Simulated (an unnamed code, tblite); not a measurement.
# Cu$_{2}$O with GFN2-xTB from a Python script

These are simulated results from tblite 0.8.0, not measurements. The cell was built from a prototype and was relaxed with r2SCAN in plane waves (unnamed code). Not every such cell is a known phase. All runs are without spin polarisation.

The symmetry is Fm-3m (No. 225, cubic); conventional cell a = 5.093 Å, 11.01 Å³ an atom. O is surrounded by 8 Cu at 2.21 Å; Cu is surrounded by 4 O at 2.21 Å.

tblite solves periodic systems at the zone centre alone, so the script builds a cluster of 2×2×2 conventional cells (96 atoms), which folds in a coarse mesh of k points.

Input script:

```python
import json
from ase import Atoms
from ase.build import make_supercell
from ase.units import Bohr, GPa, Hartree
from tblite.interface import Calculator

atoms = Atoms(['O', 'Cu', 'Cu'],
              cell=[[0.0, 2.54628293, 2.54628293], [2.54628293, 0.0, 2.54628293], [2.54628293, 2.54628293, 0.0]],
              scaled_positions=[[0.0, 0.0, 0.0], [0.25, 0.25, 0.25], [0.75, 0.75, 0.75]],
              pbc=True)
cluster = make_supercell(atoms, [[-2, 2, 2], [2, -2, 2], [2, 2, -2]])
calc = Calculator('GFN2-xTB', cluster.numbers, cluster.positions / Bohr, lattice=cluster.cell[:] / Bohr, periodic=cluster.pbc)
calc.set('temperature', 0.02 / Hartree)
calc.set('max-iter', 150)
res = calc.singlepoint()
levels = res.get('orbital-energies') * Hartree
nv = round(res.get('orbital-occupations').sum() / 2)
cells = len(cluster) // len(atoms)
out = {'energy_per_cell': res.get('energy') * Hartree / cells, 'homo': levels[nv - 1], 'lumo': levels[nv],
       'stress': (-res.get('virial') * Hartree / cluster.get_volume() / GPa).tolist(), 'charges': res.get('charges')[:len(atoms)].tolist(), 'electrons': 2 * nv / cells}
json.dump(out, open('results.json', 'w'))
for key, value in out.items():
    print(key, value)
```

Command: `python run.py`.

What it printed:

```
------------------------------------------------------------
  cycle        total energy    energy error   density error
------------------------------------------------------------
      1     -373.9941165315  -3.7445265E+02   2.6160488E-01
      2     -378.1337456615  -4.1396291E+00   1.2949652E-01
      3     -381.6423891690  -3.5086435E+00   8.3060440E-02
      4     -382.6849191084  -1.0425299E+00   4.3592698E-02
      5     -381.8504471850   8.3447192E-01   1.0079793E-01
      6     -381.6333258432   2.1712134E-01   9.4157569E-02
      7     -382.0452337677  -4.1190792E-01   6.7908649E-02
      8     -382.7740510684  -7.2881730E-01   1.6562615E-02
      9     -381.6467233011   1.1273278E+00   5.4526862E-02
     10     -382.6549495128  -1.0082262E+00   3.1846366E-02
     11     -382.7532817075  -9.8332195E-02   3.2916981E-02
     12     -382.5896135675   1.6366814E-01   3.2554143E-02
     13     -382.7046444134  -1.1503085E-01   2.9104451E-02
     14     -382.7738345968  -6.9190183E-02   2.5095579E-02
     15     -382.8351097443  -6.1275148E-02   1.4504660E-02
     16     -382.8494542030  -1.4344459E-02   8.3216184E-03
     17     -382.8588236382  -9.3694351E-03   4.0749105E-03
     18     -382.8593178504  -4.9421221E-04   2.1503560E-03
     19     -382.8596558881  -3.3803769E-04   1.6882467E-03
     20     -382.8590467585   6.0912957E-04   2.0003225E-03
     21     -382.8594173330  -3.7057447E-04   1.9860893E-03
     22     -382.8593291184   8.8214594E-05   2.2295455E-03
     23     -382.8591957297   1.3338869E-04   2.3433740E-03
     24     -382.8592580189  -6.2289204E-05   2.4238769E-03
     25     -382.8592832870  -2.5268104E-05   2.4402396E-03
     26     -382.8594061844  -1.2289745E-04   2.3388128E-03
     27     -382.8595781626  -1.7197813E-04   2.0899315E-03
     28     -382.8598151455  -2.3698297E-04   1.8292577E-03
     29     -382.8602742309  -4.5908531E-04   1.0910806E-03
     30     -382.8603646668  -9.0435990E-05   9.1282889E-04
     31     -382.8604045983  -3.9931500E-05   8.4811441E-04
     32     -382.8604586486  -5.4050229E-05   7.7149783E-04
     33     -382.8604741699  -1.5521332E-05   7.5973211E-04
     34     -382.8604913818  -1.7211881E-05   7.4454920E-04
     35     -382.8605165618  -2.5180052E-05   7.0822725E-04
     36     -382.8605276334  -1.1071519E-05   6.8563290E-04
     37     -382.8605284531  -8.1978249E-07   6.8367728E-04
     38     -382.8605248272   3.6259150E-06   6.9532420E-04
     39     -382.8605355112  -1.0684010E-05   6.8811328E-04
     40     -382.8605429600  -7.4487971E-06   6.7402857E-04
     41     -382.8605517552  -8.7951435E-06   6.5031934E-04
     42     -382.8605627673  -1.1012104E-05   6.1718273E-04
     43     -382.8605778450  -1.5077687E-05   5.6863020E-04
     44     -382.8606018992  -2.4054210E-05   4.8415677E-04
     45     -382.8606101216  -8.2224499E-06   4.5311094E-04
     46     -382.8606174796  -7.3579563E-06   4.2489635E-04
     47     -382.8606275643  -1.0084733E-05   3.8311506E-04
     48     -382.8606396013  -1.2037025E-05   3.2446512E-04
     49     -382.8606509130  -1.1311629E-05   2.5233225E-04
     50     -382.8606584369  -7.5239058E-06   1.8825391E-04
     51     -382.8606612760  -2.8390709E-06   1.5691888E-04
     52     -382.8606649893  -3.7133235E-06   1.0292062E-04
     53     -382.8606656490  -6.5971011E-07   9.0127775E-05
     54     -382.8606658531  -2.0409419E-07   8.7342925E-05
     55     -382.8606658445   8.6141654E-09   8.7415122E-05
     56     -382.8606658329   1.1608961E-08   8.7242967E-05
     57     -382.8606657407   9.2137327E-08   8.8830752E-05
     58     -382.8606652657   4.7499930E-07   9.7005565E-05
     59     -382.8606650236   2.4207759E-07   1.0177016E-04
     60     -382.8606646818   3.4183847E-07   1.0718080E-04
     61     -382.8606647434  -6.1572052E-08   1.0619855E-04
     62     -382.8606663779  -1.6345195E-06   7.7960545E-05
     63     -382.8606677031  -1.3251982E-06   4.5324109E-05
     64     -382.8606680278  -3.2468000E-07   3.0832004E-05
     65     -382.8606681032  -7.5411776E-08   2.4488311E-05
     66     -382.8606681384  -3.5215976E-08   1.5543160E-05
------------------------------------------------------------

energy_per_cell -325.5677948206635
homo -10.479834474452346
lumo -10.479834440196843
stress [[-8.646748142632354, -3.7100668060572635e-05, -3.70477230714026e-05], [-3.710066806060557e-05, -8.646748748083475, -3.707347341067482e-05], [-3.7047723071450066e-05, -3.707347341065145e-05, -8.646748827547563]]
charges [-0.4431688933303828, 0.22158215357781272, 0.22159445217021792]
electrons 28.0
```

The cycle table is in hartree for the whole cluster, and the lines after it are in eV (the energy for one cell). The printed stress is in GPa and positive in compression, and the pressure is its mean diagonal.

GFN2-xTB gives no gap at the points read. On the same cell, plane-wave PBE (unnamed code, 8×8×8 k points and the special points) gives no gap (an overlap of 0.17 eV at the points read) and r2SCAN no gap (an overlap of 0.13 eV at the points read); on shared hosts these took about 3.5 and 9.3 core-seconds on the 3-atom cell.

The pressure on this cell is -8.6 GPa (positive in compression).

xTB was fitted mostly to molecules, and a small cluster samples few k points, so gaps, pressures and kinks along a curve can be far from a solid's.
